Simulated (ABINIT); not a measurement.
TiO:

```
CELL_PARAMETERS angstrom
3.00939 0.00000 0.00000
0.00000 3.00939 0.00000
0.00000 0.00000 3.68042
ATOMIC_POSITIONS crystal
Ti 0.00000 0.00000 0.00000
O 0.00000 0.00000 0.50000
```

The cell was built by a generator and needn't be a form met in nature.

Base run:

| Item | Value |
| --- | --- |
| Program | ABINIT 10.8.3 (patched build) |
| Functional | BLYP |
| Potentials or basis | JTH PAW PBE v2.0 |
| Cutoff | 762 eV |
| k mesh | 9 × 9 × 7 |
| Occupations | fermi-dirac, width 0.05 eV |
| Spin | no spin polarisation |

Its results: band gap on the k mesh none (metal or under the smearing width); pressure 2.9 GPa.

Q: The run is repeated on the same cell with these changes: functional from BLYP to r2SCAN. What comes out?

A: Band gap on the k mesh none (metal or under the smearing width); pressure 0.4 GPa.

Caveats: the PAW data sets were made with another functional, which shifts forces and pressure a little; semilocal functionals often make such compounds metallic where correlation or magnetic order opens a gap, which also shifts bond lengths; the atomic spheres overlap.

Wall-clock times with 2 atoms in the input: BLYP single point, 56 s; r2SCAN single point, 3.4 min. They ran on one thread of Intel Xeon Platinum 8488C (Sapphire Rapids). Launch command: `abinit run.abi > log 2>&1`. The times give a sense of scale, and aren't a controlled comparison. The hosts were shared with other jobs.
